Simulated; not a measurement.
The cell was built from the rocksalt type and relaxed in the same program, and has space group Fm-3m; it needn't be a known or the stable phase.

BiSb: DFT, PBE, PAW with the program's default frozen-core files, scalar-relativistic.

```yaml
crystal:
  lattice:
    - [0.0, 3.1966778556, 3.1966778556]
    - [3.1966778556, 0.0, 3.1966778556]
    - [3.1966778556, 3.1966778556, 0.0]
  atoms:
    - { symbol: Bi, position: [0.0, 0.0, 0.0] }
    - { symbol: Sb, position: [0.5, 0.5, 0.5] }
kpoints:
  mp_grid: { grid: [10, 10, 10] }
  band_path:
    path:
      - [0.0, 0.0, 0.0]
      - [0.5, 0.0, 0.5]
      - [0.625, 0.25, 0.625]
      - [0.375, 0.375, 0.75]
      - [0.0, 0.0, 0.0]
      - [0.5, 0.5, 0.5]
      - [0.5, 0.25, 0.75]
      - [0.5, 0.0, 0.5]
    npoints: 8
scf:
  occupations: { method: fermi_dirac, width: 0.05 }
hamiltonian:
  xc: pbe
  pseudopotentials: { kind: paw }
output:
  forces: true
  stress: true
  eigenvalues: true
  efg: { contact_densities: true }
  populations: true
  bader: true
  dos: { projected: true, de: 0.2, e_range: [-14, 8] }
```

Output:

```
Sb, Bi: output.efg is read without spin–orbit coupling, which moves field gradients at and beside such atoms by some per cent and up to a factor of two; PAW files take it under magnetization.noncollinear and magnetization.spin_orbit
Engine: dft
Pseudopotentials: kind: paw
Pseudopotential: Bi, paw, valence charge 15, recommended cutoff 420 eV (normal)
Pseudopotential: Sb, paw, valence charge 15, recommended cutoff 420 eV (normal)
Functional definition: PBE
  parameter kappa = 0.804
  parameter beta = 0.06672455060314922
  exchange = pbe_x(kappa = kappa, mu = beta*pi^2/3)
  correlation = pbe_c(beta = beta)
Crystal: 2 atoms, lattice volume = 65.332 Å³
Basis set: ecut = 420 eV, 1243 PW (Γ), exchange–correlation on 64×64×64 points (8 copies of the dense FFT grid, shifted against one another)
Bands: 19, of which v1, the nominal top of the filled ones, is band 15 counted from 1 (14 counted from 0)
Symmetry: 48 space group operations
Space group: Fm-3m (ITA 225), of the structure as read, at distance tolerance 4.0e-5 Å
k-points: 47 of 1000
Non-local potential: Bi, projectors of the file, l = 0: 2, l = 1: 2, l = 2: 2, l = 3: 2
Non-local potential: Sb, projectors of the file, l = 0: 2, l = 1: 2, l = 2: 2, l = 3: 2
PAW form: soft (Blöchl's): semilocal exchange-correlation on the pseudo side does not see the compensation charge
PAW one-centre angular grid: Bi, 590 points (default); XC on 64 Gauss nodes
PAW one-centre angular grid: Sb, 590 points (default); XC on 64 Gauss nodes
Initial density: superposition of atomic densities (neutral atoms: chi_scale 0, normalization atom), corrected by the library's trained network
Initial wavefunctions: pseudopotential atomic-orbital guess
Functional: x = pbe(κ = 0.804, μ = 0.2195149727645171), c = pbe(β = 0.06672455060314922)
SCF iter   1: F=—  HF=-18880.967444 eV  |F-HF|=—  |Δ(HF+E_count)|=         —  Δρ=1.28e-3  dr2=1.82e-3  ethr=1.77e-3  ⟨swp⟩=6.4  Hψ=4548  notcnv=0
preconditioner: auto → Kerker (q_TF=auto, 2.396 Å⁻¹)  [metal: Δε(μ)=0.034 eV  Ē_g=8.648 eV  σ=0.050 eV  W_gap=0.16  n_scr=14 (ndim 8)  ℏωp=14.5 eV  f_vac=0.003  D(μ)=1.05/eV (n_scr^D=8)]
SCF iter   2: F=—  HF=-18880.965030 eV  |F-HF|=—  |Δ(HF+E_count)|=   2.41e-3  Δρ=6.44e-4  dr2=4.83e-4  ethr=6.08e-6  ⟨swp⟩=2.7  Hψ=2162  notcnv=0
SCF iter   3: F=—  HF=-18880.965010 eV  |F-HF|=—  |Δ(HF+E_count)|=   1.99e-5  Δρ=2.31e-4  dr2=3.50e-5  ethr=1.61e-6  ⟨swp⟩=3.0  Hψ=1631  notcnv=0
SCF iter   4: F=—  HF=-18880.965006 eV  |F-HF|=—  |Δ(HF+E_count)|=   4.43e-6  Δρ=1.13e-4  dr2=9.14e-6  ethr=1.17e-7  ⟨swp⟩=2.0  Hψ=1368  notcnv=0
SCF iter   5: F=—  HF=-18880.965006 eV  |F-HF|=—  |Δ(HF+E_count)|=   5.88e-7  Δρ=3.99e-5  dr2=1.22e-6  ethr=3.05e-8  ⟨swp⟩=2.0  Hψ=1596  notcnv=0
SCF iter   6: F=—  HF=-18880.965006 eV  |F-HF|=—  |Δ(HF+E_count)|=   2.23e-7  Δρ=1.20e-5  dr2=1.08e-7  ethr=4.06e-9  ⟨swp⟩=2.5  Hψ=1411  notcnv=0
SCF iter   7: F=-18880.965006 eV  HF=-18880.965006 eV  |F-HF|=1.58e-9  |Δ(HF+E_count)|=   2.86e-8  Δρ=2.08e-6  dr2=3.20e-9  ethr=3.33e-10  ⟨swp⟩=5.2  Hψ=3565  notcnv=0
SCF 1 converged in 7 iterations: F = -18880.965006 eV  dr2 = 3.20e-9
  greatest PAW one-centre occupation: 0.996 electrons in one spin orbital (limit 2), on the Sb atom at site 1 (counted from 0), in its partial waves of l = 2
NSCF: frozen V_eff on 57 k-points
SCF converged after 7 iterations
Free energy (F): -18880.965006 eV
Harris-Foulkes:  -18880.965006 eV  (|F-HF|=1.58e-9)
Internal energy: -18880.956514 eV  (E = F + TS)
E sigma→0 (E₀):  -18880.960760 eV
Entropy (-TS):   -0.008492 eV (-4.246 meV/atom)
Fermi energy:    9.689749 eV
--- Per-component energies (eV) ---
  E_band       = -277.988419
  E_kinetic    = 508.174310
  E_local      = -3127.901578  (includes V_loc(G=0)·N_el)
  E_nonlocal   = 922.309946
  E_hartree    = 1220.039579
  E_xc         = -289.390848
  E_vxc        = -240.028082  (∫ρ·V_xc dr)
  E_paw        = -15238.509070  (= ΣΔE_a)
  E_vpaw       = -780.622241  (= ΣTr[D̂ρ^β])
  E_aug_tail   = -0.000439  (compensation charges beyond the density's cutoff)
  E_ewald      = -2875.678415
  E_smearing   = -0.008492  (= −TS)
  E_closure    = 0.000000  (closes the sum)
  Σ components = -18880.965006   (vs F -18880.965006, Δ=0.00e0)
--- Forces (eV/Å), atoms counted from 1 ---
  atom   1  Bi    -0.00000000     0.00000000    -0.00000000
  atom   2  Sb     0.00000000    -0.00000000     0.00000000
  max |Σ_I F_I| component: 5.14e-29 eV/Å
--- Stress (GPa, compression-positive) ---
        0.040268      -0.000000       0.000000
       -0.000000       0.040268      -0.000000
        0.000000       0.000000       0.040268
  P = ⅓ Tr σ = 0.0403 GPa (0.403 kbar)
--- PAW observables at the nuclei: V_zz in 10²¹ V/m², potentials from the cell's mean, atoms counted from 1 ---
  atom   1  Bi V_zz =    +0.000000   η = 0.0000   by run symmetry: forbidden
            electrostatic potential = -17830.110516 V   contact ρ = 17906435.263701 e/Å³
  atom   2  Sb V_zz =    +0.000000   η = 0.0000   by run symmetry: forbidden
            electrostatic potential = -8410.441779 V   contact ρ = 1350113.143583 e/Å³
--- Band table (eV; the first three rows and the last of 47) ---
  k-point 0: bands = ["-19.0779", "-19.0779", "-19.0684", "-19.0684", "-19.0684", "-13.1697", "-13.1697", "-13.1664", "-13.1664", "-13.1664", "-2.9725", "3.7283", "8.3003", "8.3003", "8.3003", "12.9209", "12.9209", "12.9209", "14.9189"]
  k-point 1: bands = ["-19.0777", "-19.0777", "-19.0683", "-19.0682", "-19.0682", "-13.1705", "-13.1705", "-13.1663", "-13.1659", "-13.1659", "-2.8783", "3.4131", "8.3297", "8.3297", "8.4433", "12.4969", "12.5187", "12.5187", "14.7239"]
  k-point 2: bands = ["-19.0771", "-19.0771", "-19.0680", "-19.0677", "-19.0677", "-13.1729", "-13.1729", "-13.1660", "-13.1642", "-13.1642", "-2.6005", "2.6385", "8.4292", "8.4292", "8.7281", "11.6737", "11.6860", "11.6860", "14.8133"]
  k-point 46: bands = ["-19.0778", "-19.0756", "-19.0678", "-19.0664", "-19.0649", "-13.1837", "-13.1716", "-13.1654", "-13.1606", "-13.1550", "-0.9103", "1.0195", "5.1287", "5.6838", "8.8695", "11.0765", "14.1728", "15.3600", "15.7516"]
--- Löwdin populations: 2 sites ---
  site symbol       q [e]
     0     Bi     14.8416
     1     Sb     15.0968
  spilling = 0.002054 (of n_electrons = 30.000000)
--- Bader charges: 2 sites ---
  site symbol  charge [e]  shift [e]
     0     Bi      0.2595     0.0000
     1     Sb     -0.2595     0.0000
  estimated error of the sums over rays = 2.0e-4 e
```

populations.tsv:

```
# site	symbol	l	j	q
# orbitals = lowdin
# n_electrons = 30.000000
# spilling = 0.002054
0	Bi	0_6S	-	1.908248
0	Bi	1_6P	-	2.935961
0	Bi	2_5D	-	9.997398
1	Sb	0_5S	-	1.797091
1	Sb	1_5P	-	3.301846
1	Sb	2_4D	-	9.997849
```

bader_charges.tsv:

```
# site	symbol	x_ang	y_ang	z_ang	partial_charge_e	electrons	volume_ang3	relative_density_drop	shared_charge_e	partial_wave_shift_e
# quadrature_error_electrons = 2.0e-4
0	Bi	0.0000	0.0000	0.0000	0.25949	82.74051	31.52	-	0.25949	0.00000
1	Sb	3.1967	3.1967	3.1967	-0.25949	51.25949	33.81	-	-0.25949	0.00000
```

The run behind this (2 atoms in its input) took 13 s of wall time on one thread (processor not recorded). The program was a development build.
